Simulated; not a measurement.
**Calculated with an electronic-structure code: SbRh, relaxation**

Launch command:

```bash
dft run input.yaml --threads 2 --pin off --max-ram 3584MiB --backend cpu --events-out ev --progress --plain --runs-dir out
```

input.yaml:

```yaml
crystal:
  lattice:
    - [5.267677, 0.0, 0.0]
    - [0.0, 5.244714, 0.0]
    - [2.489815, 0.0, 5.715693]
  atoms:
    - { symbol: Rh, position: [0.2, 0.8501, 0.1006] }
    - { symbol: Rh, position: [0.3, 0.3501, 0.3994] }
    - { symbol: Rh, position: [0.8, 0.1499, 0.8994] }
    - { symbol: Rh, position: [0.7, 0.6499, 0.6006] }
    - { symbol: Sb, position: [0.197, 0.862, 0.606] }
    - { symbol: Sb, position: [0.303, 0.362, 0.894] }
    - { symbol: Sb, position: [0.803, 0.138, 0.394] }
    - { symbol: Sb, position: [0.697, 0.638, 0.106] }
  symmetry: { tolerance: 0.0003 }
kpoints:
  mp_grid: { grid: [4, 4, 4], shift: [0, 0, 0] }
magnetization:
  spin_polarized: false
scf:
  occupations: { method: fermi_dirac }
  lower_state_search: "off"
hamiltonian:
  pseudopotentials: { kind: paw }
  xc: pbe
basis:
  ecutwfc: 420
  fft_grid_basis: typed
relax:
  max_steps: 40
  cell: { p_target: 0.0 }
output:
  forces: true
  stress: true
  eigenvalues: true
  bader: true
  populations: true
  elf: true
  write_potential: true
  volumetric_format: npy
  dos:
    e_range: [-12, 8]
    de: 0.05
    projected: { site_lists: { Rh: [Rh], Sb: [Sb] } }
  write_density: true
checkpoint:
  read: saved_state
```

Origin of the cell: a known structure type with other elements, at an estimated volume, so it need not be a known compound.

The smearing width isn't typed, so it takes its default of 0.1 eV.

The saved state is a converged single point of the same cell.

Steps («new basis» is an SCF on plane waves selected anew at the same cell):

```tsv
step	ΔF (meV/atom)	max force component (eV/Å)	P (GPa)	volume (Å³)	SCF iterations	step was
1	0.0	0.626	-5.54	157.91	6	accepted
2	-60.0	0.224	6.87	142.69	6	accepted
3	-84.4	0.199	-0.09	149.53	6	accepted
4	-103.0	0.177	-0.49	150.53	7	accepted
5	-91.7	0.552	2.79	151.37	7	rejected
6	-111.2	0.172	-0.46	151.88	11	accepted
7	-122.3	0.127	-0.21	152.90	7	accepted
8	-130.1	0.137	0.43	153.90	7	accepted
9	-131.2	0.050	0.02	154.17	6	accepted
10	-131.4	0.008	-0.01	154.15	6	accepted
11	-131.7	0.008	0.07	154.15	7	new basis
12	-131.7	0.009	-0.07	154.39	6	accepted
13	-131.7	0.001	0.01	154.31	6	accepted
14	-131.7	0.001	0.01	154.31	8	new basis
```

Step 1, with forces in eV/Å:

```xyz
8
Lattice="5.268 0.000 0.000 0.000 5.245 0.000 2.490 0.000 5.716" Properties=species:S:1:pos:R:3:forces:R:3 pbc="T T T" step=1
Rh    1.304    4.459    0.575    0.182   -0.100   -0.472
Rh    2.575    1.836    2.283   -0.182   -0.100    0.472
Rh    6.453    0.786    5.141   -0.182    0.100    0.472
Rh    5.183    3.409    3.433    0.182    0.100   -0.472
Sb    2.547    4.521    3.464    0.013   -0.626   -0.616
Sb    3.822    1.899    5.110   -0.013   -0.626    0.616
Sb    5.211    0.724    2.252   -0.013    0.626    0.616
Sb    3.935    3.346    0.606    0.013    0.626   -0.616
```

Step 2, with forces in eV/Å:

```xyz
8
Lattice="5.071 0.000 -0.085 0.000 5.056 0.000 2.305 0.000 5.527" Properties=species:S:1:pos:R:3:forces:R:3 pbc="T T T" step=2
Rh    1.258    4.311    0.485    0.038    0.020    0.052
Rh    2.430    1.783    2.237   -0.038    0.020   -0.052
Rh    6.118    0.744    4.958   -0.038   -0.020   -0.052
Rh    4.945    3.272    3.206    0.038   -0.020    0.052
Sb    2.386    4.272    3.247    0.224   -0.127   -0.176
Sb    3.607    1.744    5.002   -0.224   -0.127    0.176
Sb    4.990    0.784    2.196   -0.224    0.127    0.176
Sb    3.769    3.311    0.441    0.224    0.127   -0.176
```

Step 3, with forces in eV/Å:

```xyz
8
Lattice="5.142 0.000 -0.169 0.000 5.105 0.000 2.247 0.000 5.622" Properties=species:S:1:pos:R:3:forces:R:3 pbc="T T T" step=3
Rh    1.252    4.353    0.498    0.097    0.074    0.115
Rh    2.442    1.801    2.228   -0.097    0.074   -0.115
Rh    6.137    0.752    4.955   -0.097   -0.074   -0.115
Rh    4.947    3.304    3.225    0.097   -0.074    0.115
Sb    2.360    4.307    3.266    0.199   -0.146   -0.132
Sb    3.581    1.754    5.083   -0.199   -0.146    0.132
Sb    5.029    0.798    2.187   -0.199    0.146    0.132
Sb    3.808    3.351    0.370    0.199    0.146   -0.132
```

Step 4, with forces in eV/Å:

```xyz
8
Lattice="5.147 0.000 -0.290 0.000 5.042 0.000 2.118 0.000 5.681" Properties=species:S:1:pos:R:3:forces:R:3 pbc="T T T" step=4
Rh    1.267    4.307    0.594    0.019    0.046    0.107
Rh    2.366    1.786    2.101   -0.019    0.046   -0.107
Rh    5.999    0.735    4.796   -0.019   -0.046   -0.107
Rh    4.899    3.256    3.290    0.019   -0.046    0.107
Sb    2.336    4.221    3.201   -0.177    0.053   -0.120
Sb    3.414    1.700    5.176    0.177    0.053    0.120
Sb    4.929    0.821    2.190    0.177   -0.053    0.120
Sb    3.851    3.342    0.215   -0.177   -0.053   -0.120
```

Step 6, with forces in eV/Å:

```xyz
8
Lattice="5.140 0.000 -0.267 0.000 4.997 0.000 2.140 0.000 5.803" Properties=species:S:1:pos:R:3:forces:R:3 pbc="T T T" step=6
Rh    1.245    4.261    0.670   -0.005    0.040    0.172
Rh    2.395    1.763    2.098    0.005    0.040   -0.172
Rh    6.035    0.735    4.866    0.005   -0.040   -0.172
Rh    4.885    3.234    3.438   -0.005   -0.040    0.172
Sb    2.329    4.169    3.227   -0.087    0.056   -0.043
Sb    3.450    1.671    5.343    0.087    0.056    0.043
Sb    4.950    0.827    2.309    0.087   -0.056    0.043
Sb    3.829    3.326    0.192   -0.087   -0.056   -0.043
```

Step 7, with forces in eV/Å:

```xyz
8
Lattice="5.121 0.000 -0.226 0.000 4.936 0.000 2.175 0.000 5.953" Properties=species:S:1:pos:R:3:forces:R:3 pbc="T T T" step=7
Rh    1.223    4.204    0.778   -0.068    0.041    0.127
Rh    2.425    1.736    2.086    0.068    0.041   -0.127
Rh    6.073    0.732    4.949    0.068   -0.041   -0.127
Rh    4.871    3.200    3.641   -0.068   -0.041    0.127
Sb    2.336    4.103    3.284   -0.051    0.042   -0.001
Sb    3.487    1.635    5.532    0.051    0.042    0.001
Sb    4.961    0.833    2.443    0.051   -0.042    0.001
Sb    3.809    3.301    0.194   -0.051   -0.042   -0.001
```

Step 8, with forces in eV/Å:

```xyz
8
Lattice="5.085 0.000 -0.154 0.000 4.851 0.000 2.237 0.000 6.171" Properties=species:S:1:pos:R:3:forces:R:3 pbc="T T T" step=8
Rh    1.185    4.133    0.933   -0.104    0.001   -0.091
Rh    2.475    1.707    2.076    0.104    0.001    0.091
Rh    6.136    0.718    5.085    0.104   -0.001    0.091
Rh    4.846    3.144    3.941   -0.104   -0.001   -0.091
Sb    2.346    4.020    3.375    0.137   -0.097    0.091
Sb    3.551    1.594    5.804   -0.137   -0.097   -0.091
Sb    4.976    0.831    2.642   -0.137    0.097   -0.091
Sb    3.770    3.257    0.213    0.137    0.097    0.091
```

Step 9, with forces in eV/Å:

```xyz
8
Lattice="5.115 0.000 -0.168 0.000 4.809 0.000 2.236 0.000 6.194" Properties=species:S:1:pos:R:3:forces:R:3 pbc="T T T" step=9
Rh    1.167    4.096    0.932    0.050    0.002    0.011
Rh    2.508    1.692    2.081   -0.050    0.002   -0.011
Rh    6.183    0.713    5.094   -0.050   -0.002   -0.011
Rh    4.843    3.117    3.945    0.050   -0.002    0.011
Sb    2.357    3.979    3.398   -0.025    0.013   -0.018
Sb    3.554    1.575    5.809    0.025    0.013    0.018
Sb    4.994    0.830    2.628    0.025   -0.013    0.018
Sb    3.797    3.234    0.217   -0.025   -0.013   -0.018
```

Step 14, with forces in eV/Å:

```xyz
8
Lattice="5.107 0.000 -0.157 0.000 4.813 0.000 2.243 0.000 6.208" Properties=species:S:1:pos:R:3:forces:R:3 pbc="T T T" step=14
Rh    1.176    4.098    0.938    0.001    0.001    0.001
Rh    2.500    1.691    2.088   -0.001    0.001   -0.001
Rh    6.175    0.716    5.113   -0.001   -0.001   -0.001
Rh    4.851    3.122    3.963    0.001   -0.001    0.001
Sb    2.359    3.982    3.405    0.000    0.001    0.001
Sb    3.560    1.575    5.829    0.000    0.001   -0.001
Sb    4.992    0.832    2.646    0.000   -0.001   -0.001
Sb    3.791    3.239    0.222    0.000   -0.001    0.001
```

* Free energy lowered by: 131.7 meV/atom
* Volume change: -2.28 %
* Final pressure: 0.01 GPa
* Relaxation steps listed: 14
* Formation energy (elements under the same functional, gases as molecules, uncorrected): -0.268 eV/atom

Caveats: no moments, though an odd count or open d shells may carry them; no spin-orbit coupling, though heavy elements are present; the k mesh is coarse if the cell is a metal; the relaxation held the start's symmetry, so the end may be a saddle point.

The run took 3.3 min on 2 threads of Arm Neoverse V2 (shared host), peak memory 0.64 GiB, from a saved density.
